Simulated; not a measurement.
**What relativity does to TlI**

```
CELL_PARAMETERS angstrom
4.28546 0.00000 0.00000
0.00000 4.28546 0.00000
0.00000 0.00000 4.28546
ATOMIC_POSITIONS crystal
Tl 0.00000 0.00000 0.00000
I 0.50000 0.50000 0.50000
```

The cell comes from a relaxation on PAW files under the same functional, begun from a database entry that needn't be the ground state.

All-electron LAPW under PBE, with a Γ-centred 7×7×7 k mesh, Fermi–Dirac smearing of 0.02 eV, no spin polarisation. The basis error target is 0.5 meV/atom. The same cell is solved at each level of relativity (Schrödinger's equation, the scalar-relativistic one, Dirac's), and each level may then relax the cell.

The elements are taken as I solid I2, Tl hcp, each relaxed on PAW files under the same functional and computed by the same method as the compound; zero-point and thermal terms are left out. PBE lacks dispersion, which leaves layered or molecular solids underbound, be they references or the compound itself. Formation energies keep the scalar-relativistic cells of compound and elements, so at the other levels neither side is at rest.

| level | P at the cell (GPa) | gap (eV) | ΔE(formation) at the fixed cells (eV/atom) | relaxed V (Å³/atom) |
| --- | --- | --- | --- | --- |
| scalar-relativistic | 0.00 | 1.82 | -0.629 | 39.35 |
| non-relativistic | 0.90 | ? | -0.415 | 41.27 |
| with spin–orbit coupling | -0.15 | 0.99 | -0.551 | 38.99 |

(1) Give the missing entry: row "non-relativistic", column "gap (eV)".

(2) Does scalar relativity shrink or swell this crystal?

(3) How do the Löwdin populations move when relativity is switched off?

## Answers

(1) 0.38.

(2) It shrinks it by 4.7 % in volume against the non-relativistic cell.

(3) Tl 6s 1.94 → 1.88, Tl 6p 0.93 → 1.01 electrons an atom. The projections hold only the shells that the free atoms fill, so charge of other character is partly counted to these shells and partly left out.

Timing: 6 timed runs behind this (inputs of 2 atoms) took 11 s to 3.3 min of wall time each (median 19 s), on one thread of Arm Neoverse V1. Launch command: `dft run input.yaml --threads 1 --pin off --max-ram 2048MiB --backend cpu --events-out ev --progress --plain --runs-dir out`. The hosts were shared, so the times are rough. The program was a development build.
